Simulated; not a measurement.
Settings compared: TaAs2

Run with:

```bash
dft run input.yaml --threads 1 --pin off --max-ram 2560MiB --backend cpu --events-out ev --progress --plain --runs-dir out
```

input.yaml:

```yaml
crystal:
  lattice:
    - [0.0, 5.315582, 0.0]
    - [6.555573, -2.657791, 0.0]
    - [2.838437, 0.0, -6.059408]
  atoms:
    - { symbol: Ta, position: [0.818, 0.636, 0.631] }
    - { symbol: Ta, position: [0.182, 0.364, 0.369] }
    - { symbol: As, position: [0.145, 0.29, 0.895] }
    - { symbol: As, position: [0.855, 0.71, 0.105] }
    - { symbol: As, position: [0.524, 0.048, 0.743] }
    - { symbol: As, position: [0.476, 0.952, 0.257] }
  symmetry: { tolerance: 0.0003 }
kpoints:
  mp_grid: { grid: [4, 4, 3], shift: [0, 0, 0] }
magnetization:
  spin_polarized: false
scf:
  occupations: { method: tetrahedron }
hamiltonian:
  pseudopotentials: { kind: paw }
  xc: r2scan
basis:
  ecutwfc: 500
output:
  forces: true
  stress: true
  eigenvalues: true
```

Origin of the cell: a known structure type with other elements, at an estimated volume, so it need not be a known compound.

Output of this run (shortened):

```
Warning: output.forces, output.stress, relax.cell or npt_langevin: where a Kohn–Sham band that disperses or a degenerate level is filled in part under the method tetrahedron, the forces or th […]
band count auto-derived: 53 (N_el = 86.0; filled up to band 43; 52 by the electrons, moments and atoms)
Pseudopotentials: kind: paw
Pseudopotential: Ta, paw, valence charge 13, recommended cutoff 500 eV (meta_gga), Ta.paw
Pseudopotential: As, paw, valence charge 15, recommended cutoff 500 eV (meta_gga), As.paw
Functional definition: r2SCAN
  exchange = r2scan_x(k0 = k0, k1 = k1, a1 = a1)
  correlation = r2scan_c
Crystal: 6 atoms, lattice volume = 211.150 Å³
Basis set: ecut = 500 eV, 5363 PW (Γ), exchange–correlation on 160×216×200 points (64 copies of the dense FFT grid, shifted against one another)
Bands: 53, of which v1, the nominal top of the filled ones, is band 43 counted from 1 (42 counted from 0)
[… 9 lines left out …]
Initial density: superposition of atomic densities (neutral atoms: chi_scale 0, normalization atom), corrected by the library's trained network
Functional: x = r2scan, c = r2scan; τ floored in thin density (d = 2e-4 eV/Å³)
SCF iter   1: F=—  HF=-39332.530010 eV  Δρ=6.05e-3  dr2=1.21e-1  dr2_τ=1.16e-2  defer=3
SCF iter   2: F=—  HF=-39332.587611 eV  Δρ=4.74e-3  dr2=4.80e-2  dr2_τ=6.96e-3  defer=48
SCF iter   3: F=—  HF=-39332.595097 eV  Δρ=3.17e-3  dr2=2.57e-2  dr2_τ=1.31e-3  defer=48
SCF iter   4: F=—  HF=-39332.602436 eV  Δρ=1.46e-3  dr2=2.73e-3  dr2_τ=2.61e-4  defer=48
SCF iter   5: F=—  HF=-39332.605641 eV  Δρ=5.30e-4  dr2=4.85e-4  dr2_τ=1.56e-5  defer=48
SCF iter   6: F=—  HF=-39332.606202 eV  Δρ=1.92e-4  dr2=6.11e-5  dr2_τ=2.92e-6  defer=48
SCF iter   7: F=—  HF=-39332.606303 eV  Δρ=6.46e-5  dr2=1.14e-5  dr2_τ=4.93e-7  defer=48
SCF iter   8: F=—  HF=-39332.606323 eV  Δρ=2.50e-5  dr2=2.52e-6  dr2_τ=6.40e-8  defer=48
SCF iter   9: F=—  HF=-39332.606322 eV  Δρ=1.24e-5  dr2=7.66e-7  dr2_τ=1.32e-8  defer=48
SCF iter  10: F=—  HF=-39332.606322 eV  Δρ=5.66e-6  dr2=1.31e-7  dr2_τ=2.90e-9  defer=48
SCF iter  11: F=-39332.606322 eV  HF=-39332.606322 eV  Δρ=2.24e-6  dr2=1.22e-8  dr2_τ=5.21e-10
SCF 1 converged in 11 iterations: F = -39332.606322 eV  dr2 = 1.22e-8
SCF converged after 11 iterations
Stability not checked: this state was not tested for a lower state beside it, because cold or Methfessel-Paxton smearing, or corrected tetrahedra, fill the levels in a way that the test cannot read (fill_not_monotonic; […]
Free energy (F): -39332.606322 eV
Harris-Foulkes:  -39332.606322 eV  (|F-HF|=7.38e-9)
Internal energy: -39332.594748 eV  (E = F + TS)
E sigma→0 (E₀):  -39332.606322 eV
Entropy (-TS):   -0.011574 eV (-1.929 meV/atom)
Fermi energy:    5.712614 eV
--- Per-component energies (eV) ---
  E_band       = -1823.388929
  E_kinetic    = 1094.220021
  E_local      = -10049.699881  (includes V_loc(G=0)·N_el)
  E_nonlocal   = -2658.719844
  E_hartree    = 4920.875804
  E_xc         = -676.804590
  E_vxc        = -742.586955  (∫ρ·V_xc dr)
  E_paw        = -24228.390377  (= ΣΔE_a)
  E_vpaw       = 651.831788  (= ΣTr[D̂ρ^β])
  E_aug_tail   = 0.000136  (compensation charges beyond the density's cutoff)
  E_vtau       = 39.815286  (kinetic-family band-sum trace: ∫τ·v_τ [+ j·A + Jᵃ·Aᵃ] dr)
  E_ewald      = -7726.733826
  E_core_change = -7.342192  (= ΣΔE_core)
  E_smearing   = -0.011574  (= −TS)
  Σ components = -39332.606322   (vs F -39332.606322, Δ=0.00e0)
--- Forces (eV/Å), atoms counted from 1 ---
  atom   1  Ta    -1.105324     0.000000     0.314150
  atom   2  Ta     1.105324    -0.000000    -0.314150
  atom   3  As     0.824835    -0.000000     1.043123
  atom   4  As    -0.824835     0.000000    -1.043123
  atom   5  As     0.879142    -0.000000     0.772162
  atom   6  As    -0.879142     0.000000    -0.772162
  max |Σ_I F_I| component: 0.00e0 eV/Å
--- Stress (GPa, compression-positive) ---
      -18.143655       0.000000       1.594721
        0.000000     -18.976983       0.000000
        1.594720       0.000000     -22.297362
  P = ⅓ Tr σ = -19.8060 GPa (-198.060 kbar)
```

The same input was run again with these changes:

1. `magnetization` { spin_polarized: false } → { spin_polarized: true } (starts: flip); typed moments: none
2. `hamiltonian.xc` r2scan → revpbe
3. `scf.mixing.preconditioner` default → none
4. `hamiltonian.hubbard` default → { sites: [{ species: Ta, l: d, u_eff: 5.0 }], double_counting: amf }

```tsv
run	end	SCF iterations	P (GPa)	max force component (eV/Å)	moment (μB)	ΔE(σ→0) (meV/atom)
base	converged	11	-19.81	1.105	–	0
1	converged	22	-17.53	0.932	3.79	-94.53
2	converged	9	-17.85	1.011	–	–
3	converged	14	-19.81	1.105	–	0.00
4	converged	41	-13.66	0.747	–	–
```

Energies are compared only where functional, datasets, charge and starting cell are the same.

Caveats of the base run: forces and stress under tetrahedra may miss the slope of the energy; no moments, though an odd count or open d shells may carry them; no spin-orbit coupling, though heavy elements are present; the k mesh is coarse if the cell is a metal.

Run 1: one start, so the magnetic state may not be the lowest; spin is on but no moment was typed.
Run 2: forces of this functional can be a tenth off on datasets made under PBE.

The base run took 12 s on 1 thread of AMD EPYC 9R45 96-Core Processor (Zen 5), with other jobs on the host, peak memory 1 GiB, from the program's own first density.
